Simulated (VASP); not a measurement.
Here is a VASP 6.6.1 calculation.

File INCAR:

```
SYSTEM = TePt
ALGO     = Normal         ! electronic algorithm
EDIFF    = 1E-7           ! SCF threshold, eV
ENCUT    = 520            ! plane-wave cutoff, eV
GGA      = PE             ! functional
ISIF     = 2              ! what is computed and relaxed
ISMEAR   = -1             ! smearing method
LASPH    = .True.         ! aspherical terms in the spheres
LCHARG   = .False.        ! write CHGCAR
LREAL    = .False.        ! projectors in reciprocal space
LWAVE    = .False.        ! write WAVECAR
NBANDS   = 15             ! bands
NELM     = 80             ! most SCF steps
PREC     = Accurate       ! precision mode
SIGMA    = 0.05           ! smearing width, eV
```

File KPOINTS:

```
k-points
0
Gamma
  8 8 7
  0 0 0
```

POSCAR

```
TePt
1.0
    3.9548758500      0.0000000000      0.0000000000
   -1.9774379300      3.4250229600      0.0000000000
    0.0000000000      0.0000000000      3.8597628900
Pt Te
1 1
Direct
    0.0000000000      0.0000000000      0.0000000000
    0.6666666667      0.3333333333      0.5000000000
```

Potentials or basis: VASP PAW PBE potentials, release 64 (Pt, Te).

The run is started by

```sh
$ cat potpaw_PBE.64/Pt/POTCAR potpaw_PBE.64/Te/POTCAR > POTCAR
$ mpirun -np 1 vasp_std > vasp.out
```

Problem. What does it give for the band gap on the k mesh?

Solution. None (metal or under the smearing width).

Problem. Estimate the pressure.

Solution. -11.7 GPa.

Stress tensor (GPa, compression positive):
```
-10.03   0.00   0.00
  0.00 -10.03   0.00
  0.00   0.00 -15.16
```

Spin-orbit coupling is left out, which matters for the levels of Pt, Te.

Timing: the PBE single point behind this (2 atoms in its input) took 30 s on one MPI rank of Intel Xeon Platinum 8259CL (Skylake/Cascade Lake). The host was shared, so the time is rough.
